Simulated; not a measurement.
Theory: DFT PBE, scalar-relativistic, plane waves, PAW. Settings: cutoff 420 eV, Γ-centred meshes spaced at most about 0.3 Å⁻¹, and about 0.25 Å⁻¹ or finer for metals (2π included), Gaussian smearing. No spin polarisation in the final relaxations.

Each of these unrelaxed guesses is relaxed in cell and atoms within its symmetry. A guess keeps its type if space group and coordination stay and the shape of the cell changes little (axis ratios within about 15 %, angles within 6°); the volume may change.

1. Ti3NO2 (collinear spin from parallel moments)

Space group P-3m1 (No. 164). a = 3.226 Å, b = 3.226 Å, c = 7.902 Å, α = 90.00°, β = 90.00°, γ = 120.00°
```csv
atom,site,symmetry,x,y,z
Ti,2d,3m.,0.6667,0.3333,0.8333
Ti,1b,-3m.,0.0000,0.0000,0.5000
N,1a,-3m.,0.0000,0.0000,0.0000
O,2d,3m.,0.3333,0.6667,0.6667
```

2. Mo2W

Space group Fmmm (No. 69). a = 3.288 Å, b = 4.650 Å, c = 13.949 Å, α = 90.00°, β = 90.00°, γ = 90.00°
```json
{"atom": "Mo", "site": "8i", "symmetry": "mm2", "x": "0.5000", "y": "0.0000", "z": "0.1667"}
{"atom": "W", "site": "4a", "symmetry": "mmm", "x": "0.0000", "y": "0.0000", "z": "0.0000"}
```

3. Al2BAs2

Space group P4/mmm (No. 123). a = 3.640 Å, b = 3.640 Å, c = 7.597 Å, α = 90.00°, β = 90.00°, γ = 90.00°
```
atom  site  symmetry       x       y       z
  Al    2g       4mm  0.0000  0.0000  0.3165
   B    1b     4/mmm  0.0000  0.0000  0.5000
  As    2g       4mm  0.0000  0.0000  0.1300
```

Task: Which guesses survive the relaxation?

Result: Guesses 1 and 2 keep their type.

```
guess  kept  start group  end group  V start (Å³/atom)  V end  b/a and c/a, end over start  nearest neighbours start  nearest neighbours end
    1   yes        P-3m1      P-3m1               11.9    9.8                   1.00, 1.06            N 6, O 6, Ti 6          N 6, O 6, Ti 6
    2   yes         Fmmm       Fmmm               17.8   15.9                   1.00, 1.00                 Mo 8, W 8               Mo 8, W 8
    3    no       P4/mmm     P4/mmm               20.1   18.1                   1.00, 2.20           Al 2, As 1, B 2         Al 1, As 6, B 2
```

Neighbours count within 15 % of an atom's shortest distance; end groups are read at 0.02 Å (0.05 Å in metals).

These runs have no spin–orbit coupling, which can matter for W. In Ti3NO2 P-3m1, Al2BAs2 P4/mmm an odd number of electrons in the primitive cell allows no gap without spin; a larger cell or a magnetic state could open one. A magnetic state wasn't ruled out in cells without spin, among them Al2BAs2 P4/mmm. Cells relaxed within their symmetry can be saddle points; a later kick test found a lower structure for Ti3NO2 P-3m1.

Timing: 3 of the runs behind this (PBE cell relaxation; inputs of 3 to 6 atoms) took 35 s to 3.4 min of wall time each, on one thread of various AMD EPYC and Intel Xeon processors. Launch command: `dft run input.yaml --threads 1 --pin off --max-ram 2560MiB --backend cpu --events-out ev --progress --plain --runs-dir out`. The hosts were shared, so the times are rough. The program was a development build.
